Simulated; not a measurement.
Level of theory: DFT PBE, scalar-relativistic, plane waves, PAW. Settings: cutoff 420 eV, Γ-centred meshes spaced at most about 0.3 Å⁻¹, and about 0.25 Å⁻¹ or finer for metals (2π included), Gaussian smearing. No spin polarisation.

Each guess is relaxed in cell and atoms at zero pressure, on a coarse mesh first where it starts far from rest and then on a converged one. The steps can't lower the symmetry of the start, but it can rise. Energies are static (0 K, no zero-point motion).

Two unrelaxed guesses for La2SiF2:

Guess 1.

```
La Si F
1.0
     2.79468   -2.79523    0.00000
     2.79468    2.79523    0.00000
    -2.55961    0.00000    6.53636
La Si F
2 1 2
Direct
  0.32937 0.32937 0.67705
  0.67063 0.67063 0.32295
  0.00000 0.00000 0.00000
  0.75019 0.24981 0.50000
  0.24981 0.75019 0.50000
```

Guess 2.

```
La Si F
1.0
     5.13039    0.00000    0.00000
    -2.56519    4.44305    0.00000
     0.00000    0.00000    5.25616
La Si F
2 1 2
Direct
  0.33333 0.66667 0.00000
  0.66667 0.33333 0.00000
  0.00000 0.00000 0.50000
  0.33333 0.66667 0.50000
  0.66667 0.33333 0.50000
```

Task: Where do they end, and which end is lower?

Result: Guess 1 ends lower, by 1.12 eV/atom. Guess 1: C2/m at 20.4 Å³/atom → I4/mmm at 20.4 Å³/atom; Guess 2: P6/mmm at 24.0 Å³/atom → P6/mmm at 28.2 Å³/atom. The shortest distance is 2.56 Å (La–F) in the end of guess 1 and 2.23 Å (La–F) in the end of guess 2. End of guess 1. Conventional cell: a = 3.886 Å, c = 13.529 Å. Around La lie 4 F at 2.56 Å and 4 Si at 3.24 Å; Si has 8 La at 3.24 Å; around F lie 4 La at 2.56 Å and 4 F at 2.75 Å. End of guess 2. Conventional cell: a = 6.036 Å, c = 4.464 Å. La has 2 F at 2.23 Å; Si has 6 F at 3.48 Å (long contacts); around F lie 2 La at 2.23 Å, 3 Si at 3.48 Å and 3 F at 3.48 Å.

Ends held by symmetry can be saddle points.
